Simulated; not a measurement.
Cs4PbBr6 — coordination and 133Cs quadrupole coupling

Cell: a diffraction structure from the COD, ions relaxed with PBE at fixed cell.

```cif
data_Cs4PbBr6
_symmetry_space_group_name_H-M 'R-3c:H'
_symmetry_Int_Tables_number 167
_cell_length_a 13.7222
_cell_length_b 13.7222
_cell_length_c 17.2990
_cell_angle_alpha 90.000
_cell_angle_beta 90.000
_cell_angle_gamma 120.000
loop_
_atom_site_label
_atom_site_type_symbol
_atom_site_symmetry_multiplicity
_atom_site_Wyckoff_symbol
_atom_site_fract_x
_atom_site_fract_y
_atom_site_fract_z
Cs1 Cs 18 e 0.0429 0.3333 0.5833
Cs7 Cs 6 a 0.0000 0.0000 0.2500
Pb Pb 6 b 0.0000 0.0000 0.0000
Br Br 36 f 0.3632 0.5023 0.5643
```

One atom of each set is listed; the run and its k-mesh use a cell of 22 atoms with edges of 9.80, 9.80, 9.80 Å.

Method: Kohn–Sham DFT, r2SCAN, plane waves and PAW, scalar-relativistic, 500 eV cutoff, Γ-centred 3×3×3 k-points, Fermi–Dirac smearing 0.02 eV.

Q(133Cs) = -3.430 mb.

Task: Order the Cs environments from the weakest to the strongest quadrupole coupling.
A. Cs7: 6 Br at 3.56 Å
B. Cs1: 8 Br at 3.69–3.82 Å

Result: B (0.250 MHz, η = 0.17), A (0.614 MHz, η = 0.00).

An axis of threefold or higher order runs through Cs7, so V_zz lies along it and η is zero. Like point charges on the first shell alone (each adding as 1/d³) would give the same order.

Without spin–orbit coupling (the program notes it for Cs) the gradients can shift by some per cent, and by up to a factor of two, as the program warns.

Time and hardware: the run behind this (22 atoms in its input) needed 2.4 min on one thread of Arm Neoverse V2. Command: `dft run input.yaml --threads 1 --pin off --max-ram 3072MiB --backend cpu --events-out ev --progress --plain --runs-dir out`. The host was shared, and the program was a development build.
